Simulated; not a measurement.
Computed with DFT PBE, scalar-relativistic, plane waves, PAW. All cells share a 420 eV cutoff and Γ-centred k meshes spaced at most about 0.3 Å⁻¹ (about 0.25 or finer for metals, 2π included). No spin polarisation.

These are static total energies at zero pressure.

Two forms of LiLaCdAs2 were relaxed alike.

A.

```cif
data_structure
_symmetry_space_group_name_H-M 'I-4m2'
_symmetry_Int_Tables_number 119
_cell_length_a 4.1096
_cell_length_b 4.1096
_cell_length_c 13.1918
_cell_angle_alpha 90.000
_cell_angle_beta 90.000
_cell_angle_gamma 90.000
_cell_volume 222.79
loop_
_atom_site_label
_atom_site_type_symbol
_atom_site_symmetry_multiplicity
_atom_site_Wyckoff_symbol
_atom_site_fract_x
_atom_site_fract_y
_atom_site_fract_z
_atom_site_occupancy
Li1 Li 2 c 0.00000 0.50000 0.25000 1
La1 La 2 a 0.00000 0.00000 0.00000 1
Cd1 Cd 2 d 0.50000 0.00000 0.25000 1
As1 As 4 e 0.50000 0.50000 0.11352 1
```

B.

```cif
data_structure
_symmetry_space_group_name_H-M 'P3m1'
_symmetry_Int_Tables_number 156
_cell_length_a 4.4312
_cell_length_b 4.4312
_cell_length_c 7.1477
_cell_angle_alpha 90.000
_cell_angle_beta 90.000
_cell_angle_gamma 120.000
_cell_volume 121.54
loop_
_atom_site_label
_atom_site_type_symbol
_atom_site_symmetry_multiplicity
_atom_site_Wyckoff_symbol
_atom_site_fract_x
_atom_site_fract_y
_atom_site_fract_z
_atom_site_occupancy
Li1 Li 1 a 0.00000 0.00000 0.36772 1
La1 La 1 b 0.33333 0.66667 0.01005 1
Cd1 Cd 1 c 0.66667 0.33333 0.61828 1
As1 As 1 c 0.66667 0.33333 0.24243 1
As2 As 1 a 0.00000 0.00000 0.76152 1
```

Task: Which form is favoured at zero pressure, and by what margin per atom?

Result: B is lower, by 112 meV/atom. A has space group I-4m2 (No. 119), 22.3 Å³/atom and no gap on its mesh; B has space group P3m1 (No. 156), 24.3 Å³/atom and a gap of 0.92 eV. Counting As atoms around Cd, La and Li (those within 1.25 times the shortest such distance or 1.15 times the sum of covalent radii), A has Li 4, La 8, Cd 4 and B has Li 4, La 6, Cd 4. The lower one is the more open, so pressure narrows the difference. In A, around Li lie 4 As at 2.73 Å and 4 Cd at 2.91 Å; around La lie 8 As at 3.27 Å; Cd has 4 As at 2.73 Å and 4 Li at 2.91 Å; As is surrounded by 2 Li at 2.73 Å, 2 Cd at 2.73 Å, 1 As at 3.00 Å and 4 La at 3.27 Å. In B, Li has 4 As at 2.71–2.81 Å, 3 Cd at 3.12 Å and 3 La at 3.62 Å; La is surrounded by 6 As at 3.05–3.11 Å, 3 Li at 3.62 Å and 3 Cd at 3.79 Å; Cd has 4 As at 2.69–2.76 Å, 3 Li at 3.12 Å and 3 La at 3.79 Å; As on its first site has 1 Cd at 2.69 Å, 3 Li at 2.71 Å and 3 La at 3.05 Å; 1 more site not described. Both come from invented guesses.

Kohn–Sham gaps at this level usually fall short of measured ones. Cells relaxed within their symmetry can be saddle points.
